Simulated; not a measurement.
Theory: DFT PBE, scalar-relativistic, plane waves, PAW. All cells share a 420 eV cutoff and Γ-centred k meshes spaced about 0.3 Å⁻¹ or finer (0.25 for metals, 2π included). No spin polarisation.

Structures of As₄Se, relaxed with PBE:

A.

```cif
data_structure
_symmetry_space_group_name_H-M 'R-3m:H'
_symmetry_Int_Tables_number 166
_cell_length_a 3.8569
_cell_length_b 3.8569
_cell_length_c 24.4957
_cell_angle_alpha 90.000
_cell_angle_beta 90.000
_cell_angle_gamma 120.000
_cell_volume 315.56
loop_
_atom_site_label
_atom_site_type_symbol
_atom_site_symmetry_multiplicity
_atom_site_Wyckoff_symbol
_atom_site_fract_x
_atom_site_fract_y
_atom_site_fract_z
_atom_site_occupancy
As1 As 6 c 0.66667 0.33333 0.92824 1
As2 As 6 c 0.33333 0.66667 0.87011 1
Se1 Se 3 a 0.00000 0.00000 0.00000 1
```

B.

```cif
data_structure
_symmetry_space_group_name_H-M 'C2/m'
_symmetry_Int_Tables_number 12
_cell_length_a 6.8680
_cell_length_b 3.7873
_cell_length_c 9.0746
_cell_angle_alpha 90.000
_cell_angle_beta 110.847
_cell_angle_gamma 90.000
_cell_volume 220.59
loop_
_atom_site_label
_atom_site_type_symbol
_atom_site_symmetry_multiplicity
_atom_site_Wyckoff_symbol
_atom_site_fract_x
_atom_site_fract_y
_atom_site_fract_z
_atom_site_occupancy
As1 As 4 i 0.17033 0.00000 0.78253 1
As2 As 4 i 0.94015 0.50000 0.62075 1
Se1 Se 2 a 0.00000 0.00000 0.00000 1
```

C.

```cif
data_structure
_symmetry_space_group_name_H-M 'R-3m:H'
_symmetry_Int_Tables_number 166
_cell_length_a 3.8304
_cell_length_b 3.8304
_cell_length_c 51.4968
_cell_angle_alpha 90.000
_cell_angle_beta 90.000
_cell_angle_gamma 120.000
_cell_volume 654.34
loop_
_atom_site_label
_atom_site_type_symbol
_atom_site_symmetry_multiplicity
_atom_site_Wyckoff_symbol
_atom_site_fract_x
_atom_site_fract_y
_atom_site_fract_z
_atom_site_occupancy
As1 As 6 c 0.00000 0.00000 0.75189 1
As2 As 6 c 0.66667 0.33333 0.77771 1
As3 As 6 c 0.33333 0.66667 0.82063 1
As4 As 6 c 0.66667 0.33333 0.68084 1
Se1 Se 6 c 0.33333 0.66667 0.71246 1
```

With PBE the energies per atom relative to A are: B −17 meV, C −8 meV.

Question: What do the differences become with r2SCAN (500 eV) at these PBE geometries?

Answer: The order stays B < C < A.

```
cell  group  coarse PBE screen (meV/atom, to 10)  PBE, fine mesh (meV/atom)  r2SCAN at the PBE cell (meV/atom)  r2SCAN pressure (GPa)  gap PBE (eV)  gap r2SCAN (eV)
   A   R-3m                                    0                          0                                  0                   -1.9          0.00             0.00
   B   C2/m                                  -20                        -17                                -31                   -1.8          0.00             0.00
   C   R-3m                                   10                         -8                                -17                   -1.8          0.00             0.00
```

Energies count from A, gaps are read on the mesh, and pressure is positive in compression.

Even the lowest cell shown lies +0.07 eV/atom against the elements' standard structures at this level. The k mesh leaves some 4 meV/atom of noise in the energy of each metallic cell. Weakly bound directions are ill-defined at this level, which has no dispersion term (R-3m at 21.8 Å³/atom), and this can change margins and order among such cells. B has imaginary phonons (to 26i cm⁻¹ on its k mesh, which matters in a metal), so it may be a saddle point. Other cells relaxed within their symmetry can be saddle points.

Wall time of the runs, where recorded: r2SCAN single point (3 runs, 5 to 10 atoms), 39 s to 3.8 min each on one thread; PBE cell relaxation (3 runs, 5 to 10 atoms), 2.4 to 7 min each on 1 to 4 threads; PBE phonon run, 8 min on 3 threads. They ran on Intel Xeon 6975P-C (Granite Rapids). Launch command of the longest: `dft run input.yaml --threads 3 --pin off --max-ram 7680MiB --backend cpu --events-out ev --progress --plain --runs-dir out`. This isn't a like-for-like benchmark. The hosts were shared with other jobs. The program was a development build.
